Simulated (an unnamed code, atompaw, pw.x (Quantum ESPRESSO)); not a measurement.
**iridium: does the PAW (atompaw) potential hold in the solid?**

| Quantity | Value |
| --- | --- |
| Element | iridium (Ir) |
| Generator | atompaw 4.2.0.5 |
| Type | PAW |
| Functional | PBE |
| Relativity | scalar-relativistic |
| Frozen core | [Kr] 4d10 4f14 5s2 |
| Valence charge | 15 |
| Reference configuration | 5p6 5d7 6s2 6p0 |
| Partial waves | 6s (bound): rc 2.85 bohr; 6s channel at 2.05 Ry: rc 2.60 bohr; 5p (bound): rc 1.30 bohr; 6p (bound, empty): rc 2.85 bohr; 5d (bound): rc 2.10 bohr; 5d channel at 2.05 Ry: rc 2.10 bohr; 5f channel at 0.05 Ry: rc 2.85 bohr |
| Local potential | bessel scheme, radius 2.35 bohr |
| Core correction | smooth core density matched at 2.40 bohr |
| Augmentation charge | sinc compensation charge, radius 2.70 bohr; PAW radius 2.85 bohr; waves and projectors: custom polynom vanderbiltortho |

Atomic tests: cutoffs needed: 45 Ry and 60 Ry (the cutoffs (Ry, on a coarse ladder) from which the occupation-weighted sum of valence levels, in a spherical-Bessel basis at the reference potential, stays within 10 and 1 mRy of its value at 400 Ry); ghost test: no extra level below or beside the all-electron valence levels (s, p, d, f tested) (spherical-Bessel basis up to 400 Ry, 20 bohr box); lowest eigenvalue of the overlap operator: 0.29 (s channel).

Crystal test: sc Ir in pw.x 7.5, no spin, 13³ k-points, Fermi–Dirac smearing 0.01 Ry, cutoffs 75/750 Ry. The reference is all-electron LAPW (unnamed code) with the same functional, mesh and smearing; V0 and B0 come from Birch–Murnaghan fits to the pressures at five volumes. Errors are pseudo minus all-electron; Δ is the rms difference of the E(V) curves that follow from these fits, minima aligned, over ±6 % about the mean V0. Mesh and smearing are coarse, so the numbers serve the comparison and aren't converged zero-temperature values; the lattice is a test structure that the element need not adopt.

```csv
V (Å³/atom),P all-electron (GPa),P pseudo (GPa)
16.105,15.75,16.89
16.529,7.96,8.90
16.953,1.24,2.02
17.377,-4.54,-3.90
17.801,-9.51,-8.98
```

All-electron: a0 = 2.573 Å (V0 = 17.04 Å³/atom), B0 = 242.7 GPa.

Pseudopotential: mean pressure error (GPa): +0.81; a0 (Å): 2.576; a0 error (%): +0.10; B0 error (%): +0.8; Δ (meV/atom): 2.9. The largest radius (2.85 bohr) exceeds half the bond length (2.43 bohr), so the spheres overlap, which is one possible source of error among others.

**Question.** At the middle volume, how do free energy and pressure move when the wave cutoff is lowered (ecutrho held at 750 Ry)?

**Answer.**

```json
{"cutoff (Ry)": "34", "shift of F (meV/atom)": "+167.2", "shift of P (GPa)": "-2.64"}
{"cutoff (Ry)": "45", "shift of F (meV/atom)": "+90.0", "shift of P (GPa)": "-2.29"}
{"cutoff (Ry)": "60", "shift of F (meV/atom)": "+6.2", "shift of P (GPa)": "-0.66"}
```

The run at the middle volume (84 k-points, 7 iterations) took about 36 s on one core of a shared host (Intel(R) Xeon(R) Platinum 8488C, 96 threads, 744 GiB, load 64).
